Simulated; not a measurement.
Computed with DFT PBE, scalar-relativistic, plane waves, PAW. All cells share a 420 eV cutoff and Γ-centred k meshes spaced at most about 0.3 Å⁻¹ (about 0.25 or finer for metals, 2π included). Collinear spin in cells that started with moments and kept them past the coarse steps, no spin elsewhere.

All energies are static (0 K, no zero-point motion). All come from trial cells, and lower structures may exist.

Question: These unrelaxed guesses for AgO₃ are each relaxed within their symmetry. Order them by the energy at which they end, lowest first.
A.

```
CELL_PARAMETERS angstrom
0.00000 2.68070 2.68070
2.68070 0.00000 2.68070
2.68070 2.68070 0.00000
ATOMIC_POSITIONS crystal
Ag 0.00000 0.00000 0.00000
O 0.25000 0.25000 0.25000
O 0.75000 0.75000 0.75000
O 0.50000 0.50000 0.50000
```

B.

```
CELL_PARAMETERS angstrom
3.62748 0.00000 0.00000
0.00000 3.62748 0.00000
0.00000 0.00000 3.62748
ATOMIC_POSITIONS crystal
Ag 0.00000 0.00000 0.00000
O 0.00000 0.50000 0.50000
O 0.50000 0.00000 0.50000
O 0.50000 0.50000 0.00000
```

Answer: B (ends in Pm-3m, 0 meV/atom), A (ends in Fm-3m, BiF3 (D0_3) type, 116 meV/atom). Even the lowest end lies +1.19 eV/atom against the elements.

In Fm-3m an odd number of electrons in the primitive cell allows no gap without spin; a larger cell or a magnetic state could open one. A magnetic state wasn't ruled out in cells without spin, among them Fm-3m. Another magnetic order may lie lower. Cells relaxed within their symmetry can be saddle points. Some candidate types were left out of the draw beforehand, so a known form may be missing.

Of two of the runs behind this (PBE cell relaxation; inputs of 4 atoms), the shorter took 24 s of wall time and the longer 39 s, on one thread of Arm Neoverse V2. Launch command: `dft run input.yaml --threads 1 --pin off --max-ram 2048MiB --backend cpu --events-out ev --progress --plain --runs-dir out`. The hosts were shared, so the times are rough. The program was a development build.
